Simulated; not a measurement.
Elements on the sites of an ideal hcp lattice, at a guessed lattice constant:

```yaml
crystal:
  lattice:
    - [4.43647, -2.56140, -4.73223]
    - [4.43647, -2.56140, 4.73223]
    - [-1.47882, -7.68419, 0.00000]
  atoms:
    - { symbol: Zr, position: [0.64167, 0.89167, 0.60000] }
    - { symbol: Zr, position: [0.34167, 0.59167, 0.80000] }
    - { symbol: Zr, position: [0.55833, 0.30833, 0.60000] }
    - { symbol: Zr, position: [0.35833, 0.10833, 0.40000] }
    - { symbol: Zr, position: [0.25833, 0.00833, 0.80000] }
    - { symbol: W, position: [0.14167, 0.39167, 0.60000] }
    - { symbol: W, position: [0.94167, 0.19167, 0.40000] }
    - { symbol: W, position: [0.44167, 0.69167, 0.40000] }
    - { symbol: W, position: [0.24167, 0.49167, 0.20000] }
    - { symbol: W, position: [0.04167, 0.29167, 0.00000] }
    - { symbol: W, position: [0.84167, 0.09167, 0.80000] }
    - { symbol: W, position: [0.74167, 0.99167, 0.20000] }
    - { symbol: W, position: [0.54167, 0.79167, 0.00000] }
    - { symbol: W, position: [0.05833, 0.80833, 0.60000] }
    - { symbol: W, position: [0.85833, 0.60833, 0.40000] }
    - { symbol: W, position: [0.15833, 0.90833, 0.20000] }
    - { symbol: W, position: [0.95833, 0.70833, 0.00000] }
    - { symbol: W, position: [0.75833, 0.50833, 0.80000] }
    - { symbol: W, position: [0.65833, 0.40833, 0.20000] }
    - { symbol: W, position: [0.45833, 0.20833, 0.00000] }
```

Cell and atoms were relaxed without symmetry on coarser meshes and computed once more. Method: DFT PBE, scalar-relativistic, plane waves, PAW.

Cutoff 420 eV; k points 5×5×4 on the computed 20-atom cell (Γ-centred); Gaussian smearing, width 0.10 eV; no spin polarisation.

The relaxation ran on 2×2×2 (shifted) and then 3×3×3 k points with a smearing of 0.1 eV, from sites shaken by 0.02 Å.

Task: What does the relaxation give?

Result: A volume of 17.29 Å³/atom and no gap on the mesh. It lies 0.09 eV/atom above the elements' standard states (static lattices, no corrections for gases). The atoms leave their sites by 0.39 Å (root mean square) and 0.46 Å at most, and the cell stretches by up to 11.3 % at fixed volume, so the lattice hasn't survived.

```xyz
20
Lattice="4.8970 -2.3275 -4.6187 4.8679 -2.3273 4.5937 -1.6084 -6.9232 0.0045" Properties=species:S:1:pos:R:3 pbc="T T T"
Zr    6.5149   -8.0886    1.0611
Zr    3.2456   -8.0887    1.1135
Zr    3.3150   -5.8178   -1.1327
Zr    1.6395   -3.4138   -1.1592
Zr   -0.0180   -5.8167   -1.0773
W     1.6097   -5.7207    1.2404
W     4.9044   -5.7738   -3.4593
W     4.8949   -5.6873    1.1268
W     3.2501   -3.4904    1.1841
W     1.6299   -1.1892    1.1610
W     3.2784   -8.1346   -3.4354
W     3.3405   -3.4474   -3.5156
W     6.5121   -3.5598    1.1151
W     3.2459   -5.7369    3.4108
W     6.5184   -5.7699   -1.1752
W     4.7916   -3.4703    3.4397
W     6.4906  -10.4278   -1.1426
W     4.9282   -8.1554   -1.2502
W     4.9140   -3.4404   -1.1825
W     1.6427   -8.1442   -1.2163
```

The final mesh leaves forces up to 0.10 eV/Å and stresses up to 0.5 GPa: the relaxation ran on a coarser mesh, so the cell's shape, its bonds and its energy belong partly to that mesh.

Spin-orbit coupling is left out, which matters for the bands of heavy elements.

Cost: 2 runs of about 18 core-minutes in all (earlier runs that led there not counted), on Arm Neoverse V2 (shared hosts).